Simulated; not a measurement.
## Calculated with an electronic-structure code: CeAsS, single run

Input:

```yaml
crystal:
  lattice:
    - [4.021103, 0.0, 0.0]
    - [0.0, 4.021103, 0.0]
    - [0.0, 0.0, 8.467774]
  atoms:
    - { symbol: As, position: [0.0, 0.0, 0.0] }
    - { symbol: As, position: [0.5, 0.5, 0.0] }
    - { symbol: S, position: [0.5, 0.0, 0.6334] }
    - { symbol: S, position: [0.0, 0.5, 0.3666] }
    - { symbol: Ce, position: [0.5, 0.0, 0.2888] }
    - { symbol: Ce, position: [0.0, 0.5, 0.7112] }
  symmetry: { tolerance: 0.0003 }
kpoints:
  mp_grid: { grid: [5, 5, 2], shift: [0, 0, 0] }
magnetization:
  spin_polarized: false
scf:
  occupations: { method: fermi_dirac, width: 0.1074 }
  max_iter: 1
hamiltonian:
  pseudopotentials: { kind: paw }
  xc: pbe
basis:
  ecutwfc: 420
output:
  forces: true
  stress: true
  eigenvalues: true
```

The command:

```bash
dft run input.yaml --threads 1 --pin off --max-ram 2560MiB --backend cpu --events-out ev --progress --plain --runs-dir out
```

Origin of the cell: a known structure type with other elements, at an estimated volume, so it need not be a known compound.

Output (shortened):

```
band count auto-derived: 52 (N_el = 66.0; filled up to band 33; 40 by the electrons, moments and atoms)
Pseudopotentials: kind: paw
Pseudopotential: As, paw, valence charge 15, recommended cutoff 420 eV (normal), As.paw
Pseudopotential: S, paw, valence charge 6, recommended cutoff 420 eV (normal), S.paw
Pseudopotential: Ce, paw, valence charge 12, recommended cutoff 420 eV (normal), Ce.paw
Functional definition: PBE
  exchange = pbe_x(kappa = kappa, mu = beta*pi^2/3)
  correlation = pbe_c(beta = beta)
Crystal: 6 atoms, lattice volume = 136.918 Å³
Basis set: ecut = 420 eV, 2685 PW (Γ), exchange–correlation on 54×54×120 points (8 copies of the dense FFT grid, shifted against one another)
Bands: 52, of which v1, the nominal top of the filled ones, is band 33 counted from 1 (32 counted from 0)
Symmetry: 16 space group operations
[… 8 lines left out …]
Initial density: superposition of atomic densities (neutral atoms: chi_scale 0, normalization atom), corrected by the library's trained network
Functional: x = pbe(κ = 0.804, μ = 0.219515), c = pbe(β = 0.066725)
SCF iter   1: F=—  HF=-24677.122262 eV  Δρ=6.25e-3  dr2=7.06e-2
Error: did not converge after 1 iterations: dr2 = 7.06e-2 (threshold 1.00e-7), under the density mixer `msr1`, which `scf.mixing.algorithm: auto` chose by the deck's other keys (type `scf.mixing.algorithm: msr1` to keep it); […]
```

Why did it fail?

It holds too few SCF iterations: `scf.max_iter` typed as 1. The calculation stopped without meeting its thresholds.

It ran for 1.5 s on 1 thread of Intel(R) Xeon(R) 6975P-C (Granite Rapids), on a shared host, peak memory 0.44 GiB, from the program's own first density.
